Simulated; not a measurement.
All numbers below come from DFT PBE, scalar-relativistic, plane waves, PAW. Settings: cutoff 420 eV, Γ-centred meshes spaced at most about 0.3 Å⁻¹ (2π included), Gaussian smearing. No spin polarisation.

Temperature and zero-point effects are left out.

Question: Order these relaxed structures of In₂SiS₅ by energy, lowest first, with the energy over the lowest of them.
A.

```
In Si S
1.0
     3.63649    0.00000    0.00000
    -1.81825    3.14929    0.00000
     0.00000    0.00000   17.12538
In Si S
2 1 5
Cartesian
  0.0000 2.0995 6.7245
  1.8182 1.0498 10.4008
  0.0000 0.0000 0.0000
  1.8182 1.0498 15.8912
  0.0000 2.0995 1.2342
  1.8182 1.0498 5.3813
  0.0000 2.0995 11.7441
  0.0000 0.0000 8.5627
```

B.

```
In Si S
1.0
     5.70411   -2.84374    0.00000
     5.70411    2.84374    0.00000
    -4.98582    0.00000    6.63165
In Si S
2 1 5
Direct
  0.41970 0.40677 0.21320
  0.59323 0.58030 0.78680
  0.02176 0.97824 0.00000
  0.11570 0.69993 0.72993
  0.30007 0.88430 0.27007
  0.75638 0.24361 0.50000
  0.94966 0.40650 0.09427
  0.59350 0.05034 0.90573
```

C.

```
In Si S
1.0
     2.60418   -6.26543    0.00000
     2.60418    6.26543    0.00000
     0.00000    0.00000   11.52238
In Si S
4 2 10
Direct
  0.15095 0.84905 0.92881
  0.15095 0.84905 0.57119
  0.84905 0.15095 0.42881
  0.84905 0.15095 0.07119
  0.80945 0.19055 0.75000
  0.19055 0.80945 0.25000
  0.94116 0.05884 0.87907
  0.94116 0.05884 0.62093
  0.68616 0.31384 0.89925
  0.68616 0.31384 0.60075
  0.05884 0.94116 0.37907
  0.05884 0.94116 0.12093
  0.31384 0.68616 0.39925
  0.31384 0.68616 0.10075
  0.27475 0.72525 0.75000
  0.72525 0.27475 0.25000
```

Answer: B (0 meV/atom), A (139 meV/atom), C (178 meV/atom). Forms: B C2; A P-3m1; C Cmcm. Counting S atoms around In and Si (those within 1.25 times the shortest such distance or 1.15 times the sum of covalent radii, 1.27 where that leaves under three; a plus sign parts nearer from farther groups): B has In 4, Si 4; A has In 3+3, Si 6; C has In 6, Si 4+2. All come from invented guesses.

Weakly bound directions are ill-defined at this level, which has no dispersion term (P-3m1), and this can change margins and order among such cells. Cells relaxed within their symmetry can be saddle points. Some structure types and database cells were kept out of the candidates from the start, so a known form may be missing.
